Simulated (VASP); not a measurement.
Runs of VASP 6.6.1 on ZrO. It takes space group Cmmm (No. 65, orthorhombic). Conventional cell: a = 3.653 Å, b = 5.838 Å, c = 2.620 Å, α = 90.00°, β = 90.00°, γ = 90.00°. Zr (site symmetry mmm) is surrounded by 2 O at 1.83 Å. O (site symmetry mmm) is surrounded by 2 Zr at 1.83 Å. The cell was built by a generator and needn't be a form met in nature.

| task | level | potentials or basis | cell | cutoff (eV) | gap on the mesh (eV) | pressure (GPa) | relaxed volume (Å³/atom) |
| --- | --- | --- | --- | --- | --- | --- | --- |
| relaxation of the atoms | LDA | VASP PAW LDA potentials, release 64 (Zr_sv, O) | atoms relaxed | 520 | none | 52.5 | - |
| relaxation of cell and atoms | r2SCAN+D3(BJ) | VASP PAW PBE potentials, release 64 (Zr_sv, O) | relaxed | 600 | none | 0.0 | 14.77 |
| relaxation of cell and atoms | revPBE+dDsC | VASP PAW PBE potentials, release 64 (Zr_sv, O) | relaxed | 580 | none | 0.0 | 14.73 |
| relaxation of cell and atoms | LAK | VASP PAW PBE potentials, release 64 (Zr_sv, O) | relaxed | 600 | none | 0.0 | (b) |
| relaxation of cell and atoms | PBE | VASP PAW PBE potentials, release 64 (Zr_sv, O) | relaxed | 600 | none | 0.0 | 15.11 |
| relaxation of cell and atoms | r2SCAN | VASP PAW PBE potentials, release 64 (Zr_sv, O) | relaxed | 600 | none | 0.1 | (a) |

Alike in all rows: no spin polarisation; k mesh 9 × 9 × 10; smearing gaussian 0.05 eV.

Problem. Fill in the values left out.

Solution. (a) 14.95; (b) 15.69.

Caveats: the PAW data sets were made with another functional, which shifts forces and pressure a little (some runs); pairwise dispersion overbinds metals, which lowers pressure and volume (some runs); the pressure on the cell as given is tens of GPa (some runs).

A k mesh can miss the band edges, and the runs leave out spin-orbit coupling on Zr.

A gap of «none» marks a metal or a gap under the smearing width.

Not every run made on this cell is shown here.

Timing: 6 timed runs behind this (inputs of 2 atoms) took 40 s to 51 min of wall time each (median 30 min), on one MPI rank of Intel Xeon Platinum 8375C (Ice Lake) or Intel Xeon Platinum 8488C (Sapphire Rapids). Of these: LDA relaxation, 40 s; PBE cell relaxation, 12 min; r2SCAN cell relaxation, 46 min; LAK cell relaxation, 46 min; r2SCAN+D3(BJ) cell relaxation, 51 min. Launch command: `mpirun -np 1 vasp_std > vasp.out`. The times give a sense of scale, and aren't a controlled comparison. The hosts were shared with other jobs.
